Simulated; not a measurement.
**Notes on TiSe₂**

```
Ti Se
1.0
     3.54570    0.00000    0.00000
    -1.77285    3.07067    0.00000
     0.00000    0.00000    6.15625
Ti Se
1 2
Direct
  0.00000 0.00000 0.00000
  0.33333 0.66667 0.24910
  0.66667 0.33333 0.75090
```

Level: r2SCAN, no spin polarisation; 500 eV; 11×11×6 Γ-centred mesh; methfessel-paxton occupations (width 0.2197 eV); the program, fixed geometry.

Problem. Is the cell too large or too small?

Solution. The pressure is 0.1 GPa (compression positive), so with the atoms held at these fractions the cell is close to zero pressure.

Problem. Describe some of the short contacts.

Solution. Ti–Se at 2.56 Å: least valence density 0.40 e/Å³ and ELF 0.34 there. Both are smooth PAW fields, read partly inside the augmentation spheres.

Problem. Metal or insulator?

Solution. It is a metal, with about 0.46 states/eV a cell as the mean within 0.25 eV of the Fermi level, mostly Ti d (60 %) and Se p (37 %).

Problem. Give the Bader charges.

Solution. Bader charges in e: Ti +1.71, Se -0.86. In the mean Ti gives up most and Se takes most.

Origin: a known structure type with other elements, at an estimated volume, so it need not be a known compound. Caveats: wide smearing.

It took 49 s on 1 thread of Arm Neoverse V2 (shared host), peak memory 0.57 GiB, starting from a saved density. The time holds forces, stress, Bader, DOS, bands, ELF.
